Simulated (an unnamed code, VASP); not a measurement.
**One calculation of TiTe2, two programs**

```
CELL_PARAMETERS angstrom
3.72467 0.00000 0.00000
-1.86234 3.22566 0.00000
0.00000 0.00000 6.40717
ATOMIC_POSITIONS crystal
Ti 0.00000 0.00000 0.00000
Te 0.33333 0.66667 0.26892
Te 0.66667 0.33333 0.73108
```

Alike in both runs: functional PBE; dispersion D3(BJ); k mesh 8 × 8 × 4; occupations gaussian, width 0.05 eV; no spin polarisation.

The unnamed code relaxed the structure, and its values are those at the end. VASP's run is a single point on that final structure, the one shown.

|  | VASP | unnamed code |
| --- | --- | --- |
| version | VASP 6.6.1 | unnamed code |
| potentials or method | VASP PAW PBE potentials, release 64 (Ti_sv, Te) | scalar-relativistic, plane waves, PAW |
| plane-wave cutoff (eV) | 520 | 420 |
| valence electrons in the cell | 24 | 44 |

|  | VASP | unnamed code | unnamed code less VASP |
| --- | --- | --- | --- |
| gap on the k mesh at the Fermi level (eV) | none | none | - |
| pressure (GPa) | -0.8 | -0.8 | +0.02 |
| rms of the force components (eV/Å) | 0.004 | 0.001 | -0.0022 |
| dispersion energy (meV/atom) | -512.8 | -513.0 | -0.14 |

A gap of «none» marks a metal or a gap that the smearing closes. The two sets of potentials don't hold the same shells in valence.

The runs have no spin-orbit coupling, so splittings on Te are missing.

Cost of the runs:

|  | unnamed code | VASP |
| --- | --- | --- |
| wall time | 6.2 s | not given |
| run on | 4 threads | 1 core |
| processor | Arm Neoverse V1 | AMD EPYC 9R45 (Zen 5) |
| launch command | `dft run input.yaml --threads 4 --pin off --max-ram 8192MiB --backend cpu --events-out ev --progress --plain --runs-dir out` | `mpirun -np 1 vasp_std > vasp.out` |

Each time is that of a single run on a host shared with other jobs, which can slow it. The unnamed code's time covers its whole relaxation, of 4 steps. The unnamed code was a development build.
